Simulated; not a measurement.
(In,Sc)N: orderings on the wurtzite lattice

Small ordered supercells, each relaxed with r2SCAN in a PAW code; x is the share of Sc. They stand for particular orderings, not for the random alloy. Simulated, non-magnetic, generated structures, which need not be known phases.

- ScIn3N4 (P3m1, 8 atoms): it is trigonal, P3m1 (No. 156); conventional cell a = 3.544 Å, c = 11.228 Å, 15.27 Å³ an atom. Around In lie 4 N at 2.16–2.18 Å; around Sc lie 4 N at 2.09–2.12 Å; around N lie 4 In at 2.16–2.18 Å; around N lie 3 Sc at 2.12 Å and 1 In at 2.18 Å; around N lie 1 Sc at 2.09 Å and 3 In at 2.16 Å.
- ScIn3N4 (Pm, 8 atoms): space group Pm (No. 6), monoclinic; a = 5.639 Å, b = 3.543 Å, c = 6.119 Å, β = 90.0° in the conventional setting, 15.28 Å³ an atom. In has 4 N at 2.15–2.17 Å; In has 4 N at 2.15–2.18 Å; In has 4 N at 2.17 Å; Sc has 4 N at 2.10–2.11 Å; N has 1 Sc at 2.10 Å and 3 In at 2.17 Å; N has 2 Sc at 2.11 Å and 2 In at 2.17–2.18 Å; N has 4 In at 2.15–2.17 Å; N has 1 Sc at 2.10 Å and 3 In at 2.16 Å.
- Sc3InN4 (P-6m2, 8 atoms, coordination lost): the symmetry is P-6m2 (No. 187, hexagonal); a = 3.724 Å, c = 9.141 Å in the conventional setting, 13.72 Å³ an atom. In is surrounded by 5 N at 2.15–2.37 Å; Sc is surrounded by 5 N at 2.15–2.20 Å; Sc is surrounded by 5 N at 2.15–2.32 Å; N is surrounded by 4 Sc at 2.15–2.20 Å and 1 In at 2.37 Å; N is surrounded by 5 Sc at 2.15–2.25 Å; N is surrounded by 3 In at 2.15 Å and 2 Sc at 2.32 Å.
- Sc3InN4 (Pmm2, 8 atoms, coordination lost): it is orthorhombic, Pmm2 (No. 25); a = 3.727 Å, b = 4.552 Å, c = 6.468 Å in the conventional setting, 13.72 Å³ an atom. Around In lie 5 N at 2.19–2.28 Å; around Sc lie 5 N at 2.10–2.28 Å; around Sc lie 5 N at 2.16–2.28 Å; around Sc lie 5 N at 2.15–2.28 Å; around N lie 3 Sc at 2.15–2.16 Å and 2 In at 2.28 Å; around N lie 5 Sc at 2.15–2.28 Å; around N lie 3 Sc at 2.10–2.28 Å and 2 In at 2.19 Å; around N lie 4 Sc at 2.12–2.28 Å and 1 In at 2.20 Å.
- Sc3InN4 (Imm2, 8 atoms, coordination lost): the symmetry is Imm2 (No. 44, orthorhombic); a = 3.722 Å, b = 9.128 Å, c = 6.456 Å in the conventional setting, 13.71 Å³ an atom. In has 5 N at 2.17–2.36 Å; Sc has 5 N at 2.15–2.29 Å; N has 4 Sc at 2.15–2.21 Å and 1 In at 2.36 Å; N has 4 Sc at 2.13–2.29 Å and 1 In at 2.17 Å; Sc has 5 N at 2.12–2.21 Å; N has 3 Sc at 2.12–2.28 Å and 2 In at 2.18 Å.

d is direct, i indirect.
```csv
cell,x,volume (Å³/atom),"gap, PBE (eV)","gap, r2SCAN (eV)","gap, PBE+SOC (eV)"
"ScIn3N4 (P3m1, 8 atoms)",0.250,15.27,0.60 d (Γ),0.88 d (Γ),0.60 d (Γ)
"ScIn3N4 (Pm, 8 atoms)",0.250,15.28,0.75 d (Γ),1.04 d (Γ),0.75 d (Γ)
"Sc3InN4 (P-6m2, 8 atoms, coordination lost)",0.750,13.72,1.34 d (Γ),1.70 d (Γ),1.34 d (Γ)
"Sc3InN4 (Pmm2, 8 atoms, coordination lost)",0.750,13.72,1.42 i (Γ → Γ–X (0.60)),1.77 i (S → Γ–X (0.62)),1.41 i (Γ → Γ–X (0.62))
"Sc3InN4 (Imm2, 8 atoms, coordination lost)",0.750,13.71,1.50 i (Γ → X–F₀ (0.80)),1.88 i (Γ → X–F₀ (0.77)),1.50 i (Γ → X–F₀ (0.77))
```

Only the levels marked +SOC include spin-orbit coupling.

Where an edge lies off the special points, it is a point of the mesh or the k point where a search put PBE's edge or least direct gap, reused for the other functionals, whose own edges may lie a little apart.

Timing: 25 timed runs behind this (inputs of 8 atoms) took 10 s to 2.6 min of wall time each (median 54 s), on 4 threads of Arm Neoverse V1 or Arm Neoverse V2. Among them: PBE band structure (5 runs), 10 to 19 s each; r2SCAN single point (5 runs), 15 to 30 s each; PBE relaxation (5 runs), 41 to 85 s each; r2SCAN relaxation (5 runs), 56 to 82 s each. Launch command: `dft run input.yaml --threads 4 --pin off --max-ram 6451MiB --backend cpu --events-out ev --progress --plain --runs-dir out`. This isn't a like-for-like benchmark. The hosts were shared with other jobs. The program was a development build.
